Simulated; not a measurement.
The cell is SrClBr (Janus 2H monolayer); cell and atoms were relaxed with r2SCAN. The sheet's in-plane cell has a = 4.265 Å, b = 4.265 Å (γ = 120.0°), and its outermost atoms lie 3.45 Å apart along the normal. Sr has 3 Cl at 2.94 Å and 3 Br at 3.08 Å; Cl has 3 Sr at 2.94 Å; Br has 3 Sr at 3.08 Å.

```
CELL_PARAMETERS angstrom
4.26503 0.00000 0.00000
-2.13251 3.69362 0.00000
0.00000 0.00000 31.41610
ATOMIC_POSITIONS crystal
Sr 0.33333 0.66667 0.28895
Cl 0.66667 0.33333 0.34017
Br 0.66667 0.33333 0.23031
```
The sheet repeats along a and b alone.

The questions ask for values computed with an electronic-structure code on this geometry. (Calculated; spin-unpolarised; the phase may be known or hypothetical.)

Question: Is there a gap with PBE, and of what kind?

Answer: The PBE gap is indirect, 4.68 eV (K–Γ (0.50 of the way from K) to M), below the direct gap of 4.69 eV at M. Least and direct gap differ so little that the kind isn't settled. The lowest empty level at Γ lies only 12 meV higher, so the place of the conduction bottom isn't settled.

Question: How does the gap change from PBE to LDA (12×12×1)?

Answer: LDA gives an indirect gap of 4.36 eV, from K–Γ (0.50 of the way from K) to Γ; the least direct gap is 4.42 eV at Γ. The gap differs by -0.32 eV from PBE's.

Question: How does the gap change from PBE to HSE06 (6×6×1)?

Answer: The HSE06 gap is indirect, 5.85 eV (K–Γ (0.50 of the way from K) to Γ), below the direct gap of 5.88 eV at Γ. The lowest empty level at M lies only 24 meV higher, so the place of the conduction bottom isn't settled. The gap differs by +1.17 eV from PBE's.

Question: Estimate the gap with PBE0 on 6×6×1.

Answer: The PBE0 gap is indirect, 6.57 eV (K–Γ (0.50 of the way from K) to Γ), below the direct gap of 6.60 eV at Γ. The gap differs by +1.89 eV from PBE's.

The runs are scalar-relativistic, without spin-orbit coupling.

Where an edge lies off the special points, it is a point of the mesh or the k point where a search put PBE's edge or least direct gap, reused for the other functionals, whose own edges may lie a little apart.

The meshes of the hybrids are coarse, so their gaps aren't converged to the digits shown.

For some runs the program warns that the potential is rough where the density is thin, which bears on empty states near the vacuum.

Run but not listed, since they were read on a mesh alone, on too coarse a mesh, or into states of the vacuum: LC-ωPBE, Hartree-Fock.

Wall-clock times with 3 atoms in the input: LDA single point, 4.4 s; PBE band structure, 6.3 s; PBE relaxation, 9.3 s; r2SCAN relaxation, 21 s; PBE0 single point, 95 s; HSE06 single point, 1.7 min. They ran on 4 threads of AMD EPYC 9R45 (Zen 5) or Intel Xeon Platinum 8488C (Sapphire Rapids). Launch command: `dft run input.yaml --threads 4 --pin off --max-ram 5529MiB --backend cpu --events-out ev --progress --plain --runs-dir out`. The times give a sense of scale, and aren't a controlled comparison. The hosts were shared with other jobs. The program was a development build.
